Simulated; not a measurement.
**Ligand exchange: C2H3BrO + C2H6OSi → C2H4O2 + C2H5BrSi**

Species: C2H3BrO (acetyl bromide) `CC(=O)Br`, singlet; C2H6OSi `C=C[SiH2]O`, singlet; C2H4O2 (acetic acid) `CC(=O)O`, singlet; C2H5BrSi `C=C[SiH2]Br`, singlet. The partners trade Br for OH: C–Br and Si–OH bonds give way to C–OH and Si–Br.

Shapes, held fixed at every level: PBE0-D4/def2-TZVP. Flexible molecules stand in one conformer, not always the lowest. Programs: an electronic-structure code. The zero-point and thermal change to 298 K, harmonic and unscaled (PBE0-D4/def2-TZVP), is +5.2 kJ/mol.

```json
{"level": "HF/def2-TZVPP", "kind": "Hartree–Fock", "ΔH(298 K) (kJ/mol)": "-60.1", "less CCSD(T)/def2-TZVPP": "-21.9", "core time (sum over the molecules)": "–"}
{"level": "PBE-D4/def2-TZVPP", "kind": "GGA", "ΔH(298 K) (kJ/mol)": "-37.7", "less CCSD(T)/def2-TZVPP": "+0.5", "core time (sum over the molecules)": "33 s"}
{"level": "B3LYP-D4/def2-TZVPP", "kind": "global hybrid", "ΔH(298 K) (kJ/mol)": "-34.3", "less CCSD(T)/def2-TZVPP": "+3.9", "core time (sum over the molecules)": "56 s"}
{"level": "wB97M-V/def2-TZVPP", "kind": "range-separated hybrid", "ΔH(298 K) (kJ/mol)": "-45.6", "less CCSD(T)/def2-TZVPP": "-7.4", "core time (sum over the molecules)": "2.3 min"}
{"level": "wB97X-V/def2-TZVPP", "kind": "range-separated hybrid", "ΔH(298 K) (kJ/mol)": "-48.9", "less CCSD(T)/def2-TZVPP": "-10.7", "core time (sum over the molecules)": "98 s"}
{"level": "B2PLYP/def2-TZVPP", "kind": "double hybrid", "ΔH(298 K) (kJ/mol)": "-35.5", "less CCSD(T)/def2-TZVPP": "+2.7", "core time (sum over the molecules)": "69 s"}
{"level": "CCSD(T)/def2-TZVPP", "kind": "coupled cluster or CI", "ΔH(298 K) (kJ/mol)": "-38.2", "less CCSD(T)/def2-TZVPP": "0.0", "core time (sum over the molecules)": "19 min"}
```

The highest level, CCSD(T)/def2-TZVPP, gives ΔH(298 K) = -38.2 kJ/mol; the levels span -60.1 to -34.3. The column of differences is taken from that level and isn't an error. No measured value is set beside it here. Relativity is left out for Br unless named. Correlated rows may include outer-core shells of Br, which these sets cover unevenly. Core time is wall time times threads, on shared x86 and Arm servers, and rough.

The exchange is exothermic at every level, so hydroxide prefers the acyl carbon and bromide the silicon, despite silicon's well-known affinity for oxygen. The Si–O bond is strong, polar and costly to give up, but the acyl side gains more. In acetic acid the oxygen lone pair donates effectively into the carbonyl π* orbital, whereas the larger, more diffuse bromine 4p lone pair overlaps poorly with it and the C–Br bond is weak. Silicon recovers part of its loss in a polar Si–Br bond. The preference is thus a balance between two exchanges, not a sign that Si–Br is stronger than Si–OH.

Hartree–Fock exaggerates the driving force by 21.9 kJ/mol relative to coupled cluster, which shows that correlation favours the reactants, probably through a larger contribution to the C–Br bond than to the Si–Br bond. The sign is therefore better settled than the magnitude. The reaction enthalpy doesn't show whether this exchange would outcompete condensation to a silyl ester and hydrogen bromide.

Cost: 28 timed runs behind this (inputs of 7 to 10 atoms) took 1.1 s to 4 min of wall time each (median 5.2 s), on 2 to 4 threads of Intel Xeon Platinum 8375C or Intel Xeon at 2.6 GHz (where recorded). For example: PBE-D4/def2-TZVPP single point (4 runs), 1.1 to 5.5 s each; B3LYP-D4/def2-TZVPP single point (4 runs), 1.5 to 8.5 s each; wB97X-V/def2-TZVPP single point (4 runs), 2.8 to 16 s each; wB97M-V/def2-TZVPP single point (4 runs), 3.6 to 23 s each; CCSD(T)/def2-TZVPP single point (4 runs), 15 s to 2.8 min each; PBE0-D4/def2-TZVP vibrational analysis (4 runs), 43 s to 4 min each. This isn't a like-for-like benchmark. Some hosts were shared, and the program was a development build.
